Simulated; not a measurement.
Computed with DFT PBE, scalar-relativistic, plane waves, PAW. Settings: cutoff 420 eV, Γ-centred meshes spaced at most about 0.3 Å⁻¹, and about 0.25 Å⁻¹ or finer for metals (2π included), Gaussian smearing. No spin polarisation.

All energies are static (0 K, no zero-point motion).

Two relaxed structures of LiSb2:

A.

```cif
data_structure
_symmetry_space_group_name_H-M 'P6/mmm'
_symmetry_Int_Tables_number 191
_cell_length_a 5.3405
_cell_length_b 5.3405
_cell_length_c 3.1631
_cell_angle_alpha 90.000
_cell_angle_beta 90.000
_cell_angle_gamma 120.000
_cell_volume 78.13
loop_
_atom_site_label
_atom_site_type_symbol
_atom_site_symmetry_multiplicity
_atom_site_Wyckoff_symbol
_atom_site_fract_x
_atom_site_fract_y
_atom_site_fract_z
_atom_site_occupancy
Li1 Li 1 a 0.00000 0.00000 0.00000 1
Sb1 Sb 2 d 0.33333 0.66667 0.50000 1
```

B.

```cif
data_structure
_symmetry_space_group_name_H-M 'P6/mmm'
_symmetry_Int_Tables_number 191
_cell_length_a 5.4602
_cell_length_b 5.4602
_cell_length_c 3.0880
_cell_angle_alpha 90.000
_cell_angle_beta 90.000
_cell_angle_gamma 120.000
_cell_volume 79.73
loop_
_atom_site_label
_atom_site_type_symbol
_atom_site_symmetry_multiplicity
_atom_site_Wyckoff_symbol
_atom_site_fract_x
_atom_site_fract_y
_atom_site_fract_z
_atom_site_occupancy
Li1 Li 1 b 0.00000 0.00000 0.50000 1
Sb1 Sb 2 d 0.33333 0.66667 0.50000 1
```

Question: Which form is favoured at zero pressure, and by what margin per atom?

Answer: A is lower, by 37 meV/atom. A has space group P6/mmm (No. 191), 26.0 Å³/atom and no gap on its mesh; B has space group P6/mmm (No. 191), 26.6 Å³/atom and no gap. Counting Sb atoms around Li (those within 1.25 times the shortest such distance or 1.15 times the sum of covalent radii; the shortest distance is added where it is long for a bond), A has Li 12 from 3.5 Å and B has Li 6 from 3.2 Å. Both come from invented guesses. The lowest form computed isn't among them: it has space group I4/mcm (No. 140), 23.2 Å³/atom and lies 21 meV/atom below the best shown.

Spin–orbit coupling, which can matter for Sb, is left out. Cells relaxed within their symmetry can be saddle points. Some candidate types were left out of the draw beforehand, so a known form may be missing.
